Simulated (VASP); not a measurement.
# AgCl (Fm-3m) in VASP: single point with PBE

Aim: the single point of AgCl with PBE.

Program: VASP 6.6.1. These are calculated values, not measurements. Logs are shortened: lines on timing, memory, paths and dates and some standing lists are left out, and cuts for length are marked.

**Experimental background.**

A printed reference work, data compilation reports, for a bulk crystal of AgCl: band gap 3.249 eV (indirect).

The results are compared with them further down.

### 1 The cell of the first run

The structure is cubic, space group Fm-3m (No. 225). The conventional cell has a = 5.610 Å, b = 5.610 Å, c = 5.610 Å, α = 90.00°, β = 90.00°, γ = 90.00°. Within 3.7 Å of Ag (site symmetry m-3m) lie 6 Cl at 2.80 Å. Cl (site symmetry m-3m) has 6 Ag at 2.80 Å within 3.7 Å.

### 2 Single point, PBE

Contents of INCAR:

```
PREC = Accurate
ENCUT = 500
EDIFF = 1E-6
ISMEAR = 0
SIGMA = 0.02
LREAL = False
LASPH = True
NELM = 120
ALGO = Normal
ISIF = 2
LWAVE = False
LCHARG = False
GGA = PE
NBANDS = 16
GGA_COMPAT = False
```

Contents of KPOINTS:

```
regular mesh
0
Gamma
  8 8 8
```

Contents of POSCAR:

```
AgCl
1.0
    0.0000000000      2.8049596643      2.8049596643
    2.8049596643      0.0000000000      2.8049596643
    2.8049596643      2.8049596643      0.0000000000
Ag Cl
1 1
Direct
    0.0000000000      0.0000000000      0.0000000000
    0.5000000000      0.5000000000      0.5000000000
```

Potentials or basis: VASP PAW PBE potentials, release 64 (Ag, Cl).

On the command line:

```bash
> cat potpaw_PBE.64/Ag/POTCAR potpaw_PBE.64/Cl/POTCAR > POTCAR
> mpirun -np 1 vasp_std > vasp.out
```

OUTCAR:

```text
PREC = Accurate
   ENCUT = 500
   EDIFF = 1E-6
   ISMEAR = 0
   LREAL = False
   LASPH = True
   NELM = 120
   ISIF = 2
   GGA = PE

 ion  position               nearest neighbor table
   1  0.000  0.000  0.000-   2 2.80   2 2.80   2 2.80   2 2.80   2 2.80   2 2.80
   2  0.500  0.500  0.500-   1 2.80   1 2.80   1 2.80   1 2.80   1 2.80   1 2.80

  LATTYP: Found a face centered cubic cell.
 ALAT       =     5.6099193286

  Lattice vectors:

 A1 = (   0.0000000000,   2.8049596643,   2.8049596643)
 A2 = (   2.8049596643,   0.0000000000,   2.8049596643)
 A3 = (   2.8049596643,   2.8049596643,   0.0000000000)

Analysis of symmetry for initial positions (statically):
=====================================================================
 Subroutine PRICEL returns:
 Original cell was already a primitive cell.

 Routine SETGRP: Setting up the symmetry group for a
 face centered cubic supercell.

 Subroutine GETGRP returns: Found 48 space group operations
 (whereof 48 operations were pure point group operations)
 out of a pool of 48 trial point group operations.

The static configuration has the point symmetry O_h .

Analysis of symmetry for dynamics (positions and initial velocities):
=====================================================================
 Subroutine PRICEL returns:
 Original cell was already a primitive cell.

 Routine SETGRP: Setting up the symmetry group for a
 face centered cubic supercell.

 Subroutine GETGRP returns: Found 48 space group operations
 (whereof 48 operations were pure point group operations)
 out of a pool of 48 trial point group operations.

The dynamic configuration has the point symmetry O_h .

 Subroutine INISYM returns: Found 48 space group operations
 (whereof 48 operations are pure point group operations),
 and found     1 'primitive' translations

----------------------------------------------------------------------------------------

                                     Primitive cell

  volume of cell :      44.1377

  direct lattice vectors                    reciprocal lattice vectors
     0.000000000  2.804959664  2.804959664    -0.178255683  0.178255683  0.178255683
     2.804959664  0.000000000  2.804959664     0.178255683 -0.178255683  0.178255683
     2.804959664  2.804959664  0.000000000     0.178255683  0.178255683 -0.178255683

  length of vectors
     3.966811999  3.966811999  3.966811999     0.308747899  0.308747899  0.308747899

  position of ions in fractional coordinates (direct lattice)
     0.000000000  0.000000000  0.000000000
     0.500000000  0.500000000  0.500000000
[... 78 lines left out ...]
   LREAL  =      F    real-space projection
   EDIFFG = 0.1E-04   stopping-criterion for IOM
   NSW    =      0    number of steps for IOM
   IBRION =     -1    ionic relax: 0-MD 1-quasi-New 2-CG
   NFREE  =      0    steps in history (QN), initial steepest desc. (CG)
   ISIF   =      2    stress and relaxation
   ISYM   =      2    0-nonsym 1-usesym 2-fastsym
   POTIM  = 0.5000    time-step for ionic-motion
   TEBEG  =    0.0;   TEEND  =   0.0 temperature during run
   PSTRESS=    0.0 pullay stress
   NELECT =      18.0000    total number of electrons
   NUPDOWN=      -1.0000    fix difference up-down
   EMIN   =  10.00;   EMAX   =-10.00  energy-range for DOS
   EFERMI =   0.00;   METHOD = LEGACY
   ISMEAR =     0;   SIGMA  =   0.02  broadening in eV -4-tet -1-fermi 0-gaus
   EFERMI_NEDOS =   21; number of points for ismear=-14 and -15
   IALGO  =     38    algorithm
   IMIX   =      4    mixing-type and parameters
     AMIX     =   0.40;   BMIX     =  1.00
     AMIX_MAG =   1.60;   BMIX_MAG =  1.00
  volume/ion in A,a.u.               =      22.07       148.93
  Fermi-wavevector in a.u.,A,eV,Ry     =   1.214029  2.294182 20.053169  1.473866
  Thomas-Fermi vector in A             =   2.349462
   LORBIT       =      0    0 simple, 1 ext, 2 COOP (PROOUT), +10 PAW based schemes
   GGA     = PE    functional components
   LHFCALC =     F    Hartree Fock is set to
   AEXX    =    0.0000 exact exchange contribution
   IVDW    =     0    specifies the selected vdW correction
   LEPSILON=     F    determine dielectric tensor
   LRPA    =     F    only Hartree local field effects (RPA)
 non-spin polarized calculation
 Gauss-broadening in eV      SIGMA  =   0.02
  energy-cutoff  :      500.00
  volume of cell :       44.14
 maximum number of plane-waves:      1139
 NGX is ok and might be reduce to    30

 number of electron      17.9999995 magnetization

 Free energy of the ion-electron system (eV)
  ---------------------------------------------------
  ext. energy  EPLUGINS =         0.00000000
  ---------------------------------------------------
  free energy    TOTEN  =        -5.40122166 eV

  energy without entropy =       -5.40122166  energy(sigma->0) =       -5.40122166

 E-fermi :   3.5536     XC(G=0):  -9.7867

 val. band max:        3.3911214851   @ k =   0.5000   0.0000   0.0000
 cond. band min:       4.3108142078   @ k =   0.0000   0.0000   0.0000
 fundamental gap:      0.9196927226
 Fermi energy:         3.5536040510

 k-point     1 :       0.0000    0.0000    0.0000
  band No.  band energies     occupation
      1     -11.5322      2.00000
      2       1.0842      2.00000
      3       1.0842      2.00000
      4       1.0842      2.00000
      5       1.1234      2.00000
      6       1.1234      2.00000
[... 433 lines left out ...]
      3      -0.4698      2.00000
      4      -0.4333      2.00000
      5       1.3597      2.00000
      6       1.4227      2.00000
[... 8 lines left out ...]
     15      16.8117      0.00000
     16      18.2612      0.00000

 [... further k-points ...]

------------------------ aborting loop because EDIFF is reached ----------------------------------------

  FORCE on cell =-STRESS in cart. coord.  units (eV):
  Direction    XX          YY          ZZ          XY          YZ          ZX
  --------------------------------------------------------------------------------------
  -------------------------------------------------------------------------------------
  Total       -0.0242159     -0.0242159     -0.0242159      0.0000000     -0.0000000      0.0000000
  in kB       -0.8790239     -0.8790239     -0.8790239      0.0000000     -0.0000000      0.0000000
  external PRESSURE =      -0.8790239 kB  Pullay stress =       0.0000000 kB

 VOLUME and BASIS-vectors are now :
 -----------------------------------------------------------------------------
  energy-cutoff  :      500.00
  volume of cell :       44.14
      direct lattice vectors                 reciprocal lattice vectors
     0.000000000  2.804959664  2.804959664    -0.178255683  0.178255683  0.178255683
     2.804959664  0.000000000  2.804959664     0.178255683 -0.178255683  0.178255683
     2.804959664  2.804959664  0.000000000     0.178255683  0.178255683 -0.178255683

 POSITION                                       TOTAL-FORCE (eV/Angst)
 -----------------------------------------------------------------------------------
      0.00000      0.00000      0.00000        -0.000000      0.000000      0.000000
      2.80496      2.80496      2.80496         0.000000      0.000000     -0.000000
 -----------------------------------------------------------------------------------
    total drift:                               -0.000000      0.000000      0.000000

  FREE ENERGIE OF THE ION-ELECTRON SYSTEM (eV)
  ---------------------------------------------------
  free  energy   TOTEN  =        -5.4012216559 eV

  energy  without entropy=       -5.4012216559  energy(sigma->0) =       -5.40122166
```

OSZICAR:

```text
N       E                     dE             d eps       ncg     rms          rms(c)
DAV:   1     0.978606198373E+02    0.97861E+02   -0.84197E+03   944   0.977E+02
DAV:   2    -0.201118624773E+01   -0.99872E+02   -0.92440E+02  1168   0.218E+02
DAV:   3    -0.556718215570E+01   -0.35560E+01   -0.35477E+01  1176   0.433E+01
DAV:   4    -0.559146585620E+01   -0.24284E-01   -0.24283E-01  1208   0.390E+00
DAV:   5    -0.559180168055E+01   -0.33582E-03   -0.33582E-03  1128   0.448E-01    0.560E+00
DAV:   6    -0.540575228704E+01    0.18605E+00   -0.25348E-01  1168   0.642E+00    0.365E+00
DAV:   7    -0.540170672213E+01    0.40456E-02   -0.95433E-02  1136   0.206E+00    0.189E+00
DAV:   8    -0.540106190854E+01    0.64481E-03   -0.49453E-03  1080   0.715E-01    0.297E-01
DAV:   9    -0.540114318050E+01   -0.81272E-04   -0.49347E-04  1176   0.288E-01    0.436E-02
DAV:  10    -0.540121733116E+01   -0.74151E-04   -0.11381E-04  1080   0.925E-02    0.334E-02
DAV:  11    -0.540122166124E+01   -0.43301E-05   -0.48073E-06  1184   0.152E-02    0.363E-03
DAV:  12    -0.540122165588E+01    0.53601E-08   -0.23195E-07   688   0.460E-03
   1 F= -.54012217E+01 E0= -.54012217E+01  d E =-.382096E-32
```

It took 30 s on 1 thread of Intel Xeon Platinum 8259CL at 2.50GHz (Skylake/Cascade Lake), shared host; peak memory 0.17 GiB.

What came out:

```yaml
Free_energy: -5.4012 eV
Pressure: -0.1 GPa
Band_gap_on_the_k_mesh: 0.92 eV (least direct gap 3.08 eV)
```

Levels at points of the mesh, in eV from the valence-band top:
```csv
k point,band 5,band 6,band 7,band 8,band 9,band 10,band 11,band 12,band 13,band 14
"(0.00, 0.00, 0.00)",-2.27,-2.27,-2.18,-2.18,-2.18,0.92,10.87,10.87,10.87,12.43
"(0.50, 0.00, 0.00)",-1.97,-1.97,-1.67,0.00,0.00,4.33,6.35,7.73,7.73,13.46
"(0.50, 0.50, 0.00)",-2.60,-2.09,-1.86,-1.86,-1.80,2.44,8.07,8.52,11.34,11.34
```

### 3 How close it comes

Step 2. Measured gap of AgCl: 3.249 eV (indirect; a printed reference work, data compilation). This calculation gives 0.92 eV (-2.33 eV). So large a miss can be the level of theory's own, or it may mean another phase, state or a wrong row. Spin-orbit coupling on Ag is left out. The value is that of PBE on a finite k mesh, which can miss the band edges, without temperature or zero-point motion. Semilocal functionals fall short of measured gaps as a rule.
